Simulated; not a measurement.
Two states of LuFe2PdO4

```xyz
8
Lattice="3.5760 -0.0179 -0.0347 -1.8035 3.2539 0.0936 -0.0748 -1.9477 8.7798" Properties=species:S:1:pos:R:3 pbc="T T T"
Lu    0.2252    0.0727    0.0121
Fe   -0.1546    0.0774    5.8474
Fe    1.8724    1.2418    3.0082
O    -0.0638    0.0825    3.3215
O     1.8071    1.2385    5.6138
O    -0.1647    0.1070    7.6801
O     1.7297    0.9512    1.0596
Pd    0.0499    2.1346    3.9081
```

Single point with PBE, with U_eff = 2.14 eV on Fe d (all-electron-ortho-atomic projectors). Cutoff 420 eV, PAW datasets, 6×6×2 (shifted by 0.5, 0, 0 steps) k mesh, gaussian filling (width 0.0279 eV). The cell carries a charge of -1 e on a uniform background.

State A: Fe2 up, Fe3 up, Pd8 up (collinear spin). State B: Fe2 up, Fe3 down, Pd8 down (collinear spin).

Question: Which state is lower, and how do they differ?

Answer: They are level within 1 meV an atom.

| state | free energy (meV/atom) | largest moment in a small sphere (μB) | net moment (μB/cell) | gap on mesh (eV) | pressure (GPa) | largest force (eV/Å) |
| --- | --- | --- | --- | --- | --- | --- |
| A | 0.5 | 3.07 | 8.06 | metal | n/a | 4.40 |
| B | 0.0 | 3.05 | 0.07 | metal | n/a | 4.49 |

Origin: a cell with a point defect, so it need not be a known compound. Caveats: another magnetic order, which this cell may not hold, can open a gap; the k mesh is coarse if the cell is a metal; atoms or cell far from equilibrium; charged cell with a uniform background.

Cost: of two timed runs behind this (inputs of 8 atoms), the shorter took 35 s of wall time and the longer 45 s, on one thread (processor not recorded). The program was a development build.
